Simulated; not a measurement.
**Is this SnSeS structure a true minimum?**

The structure comes from a generated guess, relaxed at this level; another structure or a mixture of phases may lie lower.

Computed with DFT PBE, scalar-relativistic, plane waves, PAW. Cutoff 420 eV; k points 12×12×10 on the computed 3-atom cell (Γ-centred); Gaussian smearing, width 0.10 eV; no spin polarisation.

The cell below (3 atoms, space group P-6m2 (No. 187)) is relaxed within its symmetry.

```xyz
3
Lattice="4.5823 0.0000 0.0000 -2.2912 3.9684 0.0000 0.0000 0.0000 5.2630" Properties=species:S:1:pos:R:3 pbc="T T T"
Sn    0.0000    0.0000    2.6315
Se    0.0000    0.0000    0.0000
S     0.0000    2.6456    2.6315
```

For the test a repeat of it with 6 atoms (edges 4.58, 4.58, 10.53 Å) was strained at random (σ = 1.5 % a component), the atoms were moved at random (σ = 0.05 Å), and all was relaxed again on a coarse 6×6×2 mesh (in the run’s order of axes) with 0.20 eV smearing, with no symmetry imposed.

The cell is a metal run without spin; a magnetic state may lie lower.

**Question.** What happens?

**Answer.** It doesn't return. The energy falls by 496 meV/atom on that mesh, the volume changes by 4.6 %, and the end has space group Amm2 (No. 38) at a loose tolerance. Relaxed again on a 10×10×10 mesh with 0.01 eV smearing, the new structure lies 494 meV/atom below the first (mesh in the axes of the run's cell; the cell below is made exact in the group named). Space group Amm2 (No. 38), orthorhombic, a = 3.942 Å, b = 3.821 Å, c = 13.450 Å. Sn is surrounded by 2 S at 2.45 Å and 2 Se at 2.57 Å; Se is surrounded by 2 Sn at 2.57 Å; S has 2 Sn at 2.45 Å.

```cif
data_structure
_symmetry_space_group_name_H-M 'Amm2'
_symmetry_Int_Tables_number 38
_cell_length_a 3.9423
_cell_length_b 3.8209
_cell_length_c 13.4499
_cell_angle_alpha 90.000
_cell_angle_beta 90.000
_cell_angle_gamma 90.000
_cell_volume 202.60
loop_
_atom_site_label
_atom_site_type_symbol
_atom_site_symmetry_multiplicity
_atom_site_Wyckoff_symbol
_atom_site_fract_x
_atom_site_fract_y
_atom_site_fract_z
_atom_site_occupancy
Sn1 Sn 2 b 0.50000 0.00000 0.05833 1
Se1 Se 2 a 0.00000 0.50000 0.43559 1
S1 S 2 b 0.50000 0.50000 0.17265 1
```

Wall-clock times, where recorded: PBE single point (6 atoms), 4.1 s; PBE cell relaxation (3 runs, 3 to 6 atoms), 34 s to 8.5 min each. They ran on one thread of Intel Xeon 6975P-C (Granite Rapids). Launch command: `dft run input.yaml --threads 1 --pin off --max-ram 2560MiB --backend cpu --events-out ev --progress --plain --runs-dir out`. The times give a sense of scale, and aren't a controlled comparison. The hosts were shared, and the program was a development build.
